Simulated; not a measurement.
RuSe2 — ⁹⁹Ru nuclear quadrupole resonance

Cell: a structure deposited in the COD whose atoms were relaxed with PBE, the cell held.

Space group Pa-3 (No. 205); a = 5.9336 Å.

```
site  Wyckoff  site symmetry       x       y       z
  Ru       4a           .-3.  0.0000  0.0000  0.0000
  Se       8c            .3.  0.3792  0.3792  0.3792
```

One atom of each set is listed.

The numbers come from a DFT calculation (r2SCAN, plane waves and PAW, scalar-relativistic, collinear spin, 500 eV cutoff, Γ-centred 5×5×5 k-points, Fermi–Dirac smearing 0.02 eV). Start moments as typed (μB): 2 on each Ru, none on the rest.

⁹⁹Ru: I = 5/2, Q = 79.00 mb (year-2017 value). Static lattice, zero field.

**Question.** The simulated lines lie at 1.66, 3.32 MHz. What are |C_Q|, η and |V_zz| at Ru?

**Answer.** For I = 5/2 and η = 0 the lines are 3|C_Q|/20 and twice that; η pulls their ratio below 2. Here |C_Q| = 11.1 MHz, η = 0.00 and |V_zz| = 5.80 × 10²¹ V/m². The calculation gives V_zz negative; the lines don't show the sign. The site has 6 Se at 2.47 Å.

An axis of threefold or higher order runs through Ru, so V_zz lies along it and η is zero.

The program didn't check the stability of this electronic state in full, so a lower one may lie near. Without spin–orbit coupling (the program notes it for Ru) the gradients can shift by some per cent, and by up to a factor of two, as the program warns. With these PAW files V_zz is typically within 2 to 3 % of all-electron values, but misses above 10 % occur on Ru. With a gap of 0.4 eV on this mesh, the gradients can still move by some per cent as the k-mesh gets denser. The start moments die out, and the run ends without spin.

The run behind this (12 atoms in its input) needed 3 min on one thread of Arm Neoverse V1. The command was `dft run input.yaml --threads 1 --pin off --max-ram 3072MiB --backend cpu --events-out ev --progress --plain --runs-dir out`. The host was shared, so the time is rough. The program was a development build.
